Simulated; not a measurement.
A relaxed cell of SnGe₃ is given with its symmetry left out. The cell was found from a structure generator's guess, not taken from experiment.

The calculation used DFT PBE, scalar-relativistic, plane waves, PAW. Cutoff 420 eV, Γ-centred mesh, Gaussian smearing, no spin polarisation.

```
CELL_PARAMETERS angstrom
-2.81734 2.81734 2.81734
2.81734 -2.81734 2.81734
2.81734 2.81734 -2.81734
ATOMIC_POSITIONS crystal
Sn 0.00000 0.00000 0.00000
Ge 0.00000 0.50000 0.50000
Ge 0.50000 0.00000 0.50000
Ge 0.50000 0.50000 0.00000
```

The zero of energy is the elements' standard structures at the same level; no fitted shifts are applied. The references include grey tin.

(1) Find its symmetry and describe it.

(2) How far does it lie from the elements in energy?

(3) Is it a metal?

Answers

(1) Im-3m (No. 229). Conventional cell: a = 5.635 Å. Sn has 6 Ge at 2.82 Å; Ge is surrounded by 2 Sn at 2.82 Å and 4 Ge at 2.82 Å.

(2) +0.24 eV/atom. The separate elements lie lower, so it is unstable against them.

(3) Yes, bands cross the Fermi level on the 12×12×12 mesh.

The last run used a 12×12×12 mesh for its 4-atom cell and Gaussian smearing of 0.10 eV. Symmetry constrained the relaxation, so the result can be a saddle point.

Wall times with 4 atoms in the input, where recorded: PBE single point, 5 s; PBE cell relaxation (2 runs), 21 to 54 s each. They ran on one thread of Intel Xeon Platinum 8375C (Ice Lake). The times give a sense of scale, and aren't a controlled comparison. The hosts were shared with other jobs. The program was a development build.
